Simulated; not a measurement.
The calculation used an electronic-structure code, DFT PBE, scalar-relativistic, plane waves, PAW. All cells share a 420 eV cutoff and Γ-centred k meshes spaced at most about 0.3 Å⁻¹ (about 0.25 or finer for metals, 2π included). No spin polarisation.

All energies are static (0 K, no zero-point motion).

Two relaxed structures of ScTeAs₃:

A.

```
Sc Te As
1.0
     5.21344    0.00000    0.00000
     0.00000    5.21344    0.00000
     0.00000    0.00000    5.21344
Sc Te As
1 1 3
Direct
  0.00000 0.00000 0.00000
  0.50000 0.50000 0.50000
  0.50000 0.50000 0.00000
  0.50000 0.00000 0.50000
  0.00000 0.50000 0.50000
```

B.

```
Sc Te As
1.0
     5.12111    0.00000    0.00000
     0.00000    5.12111    0.00000
     0.00000    0.00000    5.12111
Sc Te As
1 1 3
Direct
  0.00000 0.00000 0.00000
  0.50000 0.50000 0.50000
  0.50000 0.00000 0.00000
  0.00000 0.00000 0.50000
  0.00000 0.50000 0.00000
```

Question: Which form is favoured at zero pressure, and by what margin per atom?

Answer: B is lower, by 0.38 eV/atom. A has the cubic perovskite type, space group Pm-3m (No. 221), 28.3 Å³/atom and no gap on its mesh; B has the cubic perovskite type, space group Pm-3m (No. 221), 26.9 Å³/atom and no gap. Counting As atoms around Sc and Te (those within 1.25 times the shortest such distance or 1.15 times the sum of covalent radii, 1.27 where that leaves under three; the shortest distance is added where it exceeds 1.18 times the sum of covalent radii), A has Sc 12 from 3.7 Å, Te 6 and B has Sc 6, Te 12 from 3.6 Å. The denser one is the lower, and pressure would at first widen the difference. Even the lower one lies +0.31 eV/atom against the reference forms of the elements (uncorrected), so neither is stable at this level. In A, around Sc lie 12 As at 3.69 Å; around Te lie 6 As at 2.61 Å; As is surrounded by 2 Te at 2.61 Å, 4 Sc at 3.69 Å and 8 As at 3.69 Å. In B, Sc has 6 As at 2.56 Å; Te has 12 As at 3.62 Å (long against covalent radii, as for large ions); around As lie 2 Sc at 2.56 Å, 4 Te at 3.62 Å and 8 As at 3.62 Å. Both come from invented guesses. The lowest form computed isn't among them: it has space group P3m1 (No. 156), 24.6 Å³/atom and lies 0.49 eV/atom below the best shown.

These runs have no spin–orbit coupling, which can matter for Te. Cells relaxed within their symmetry can be saddle points. Some types were kept out of the candidates beforehand, so the set may lack a known form.
